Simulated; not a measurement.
Theory: DFT PBE, scalar-relativistic, plane waves, PAW. All cells share a 420 eV cutoff and Γ-centred k meshes spaced at most about 0.3 Å⁻¹ (about 0.25 or finer for metals, 2π included). No spin polarisation.

Temperature and zero-point effects are left out.

Compare these two cells of BiP, each relaxed at this level.

A.

```xyz
4
Lattice="2.3811 -5.6391 0.0000 2.3811 5.6391 0.0000 0.0000 0.0000 4.4561" Properties=species:S:1:pos:R:3 pbc="T T T"
Bi    2.3811   -2.8846    3.3421
Bi    2.3811    2.8846    1.1140
P     2.3811   -0.2293    3.3421
P     2.3811    0.2293    1.1140
```

B.

```xyz
4
Lattice="3.9329 0.0000 0.0000 0.0000 3.9329 0.0000 0.0000 0.0000 7.7990" Properties=species:S:1:pos:R:3 pbc="T T T"
Bi    0.0000    1.9664    0.0000
Bi    1.9664    0.0000    3.8995
P     1.9664    1.9664    1.9498
P     1.9664    1.9664    5.8493
```

Question: Which is lower in energy, and by how much?

Answer: A is lower, by 171 meV/atom. A has space group Cmcm (No. 63), 29.9 Å³/atom and no gap on its mesh; B has space group P4_2/mmc (No. 131), 30.2 Å³/atom and no gap. Counting P atoms around Bi (those within 1.25 times the shortest such distance or 1.15 times the sum of covalent radii), A has Bi 1 and B has Bi 4. A holds P–P chains (shortest 2.27 Å); in B the shortest P–P distance is 3.90 Å. Even the lower one lies +0.29 eV/atom against the reference forms of the elements (uncorrected), so neither is stable at this level. In A, around Bi lies 1 P at 2.66 Å; P has 2 P at 2.27 Å and 1 Bi at 2.66 Å. In B, Bi has 4 P at 2.77 Å; P has 4 Bi at 2.77 Å. Both come from invented guesses. The lowest form computed isn't among them: it has space group Cmcm (No. 63), 26.3 Å³/atom and lies 212 meV/atom below the best shown.

These runs have no spin–orbit coupling, which can matter for Bi. The zero gap of P4_2/mmc may come from the functional, which often closes small gaps. Cells relaxed within their symmetry can be saddle points. Some structure types and database cells were kept out of the candidates from the start, so a known form may be missing.
